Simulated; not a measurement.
All cells: G0W0@PBE, full frequency by contour deformation, all-electron datasets in plane waves (scalar-relativistic, Gaussian nuclei); response cutoff 200 eV, empty bands to 200 eV, primitive cells on a 4×4×4 mesh, no spin-orbit coupling. Band edges are those of the mesh. The mesh is coarse, the sums aren't at the basis limit and many cells are compressed or hypothetical, so the values aren't those of the ambient crystals.

(1) Order these cells by the G0W0 correction to the gap between the Kohn-Sham band edges, largest first.
A.
```xyz
2
Lattice="0.0000 2.2300 2.2300 2.2300 0.0000 2.2300 2.2300 2.2300 0.0000" Properties=species:S:1:pos:R:3 pbc="T T T"
Ga    0.0000    0.0000    0.0000
N     1.1150    1.1150    1.1150
```
B.
```xyz
2
Lattice="0.0000 2.7155 2.7155 2.7155 0.0000 2.7155 2.7155 2.7155 0.0000" Properties=species:S:1:pos:R:3 pbc="T T T"
Si    0.0000    0.0000    0.0000
Si    1.3578    1.3578    1.3578
```
C.
```
Os O
1.0
     0.00000    2.42500    2.42500
     2.42500    0.00000    2.42500
     2.42500    2.42500    0.00000
Os O
1 2
Direct
  0.00000 0.00000 0.00000
  0.25000 0.25000 0.25000
  0.75000 0.75000 0.75000
```
D.
```
Bi F
1.0
     0.00000    2.93000    2.93000
     2.93000    0.00000    2.93000
     2.93000    2.93000    0.00000
Bi F
1 3
Direct
  0.00000 0.00000 0.00000
  0.25000 0.25000 0.25000
  0.50000 0.50000 0.50000
  0.75000 0.75000 0.75000
```

## Answers

(1) D (1.44 eV), A (1.10 eV), C (0.88 eV), B (0.50 eV).

Model cells at fixed atoms, which needn't be the relaxed known crystals. OsO2: open d or f shells are treated without spin polarisation, so the state needn't be the lowest. The mesh overscreens Si strongly, which shrinks the G0W0 correction.
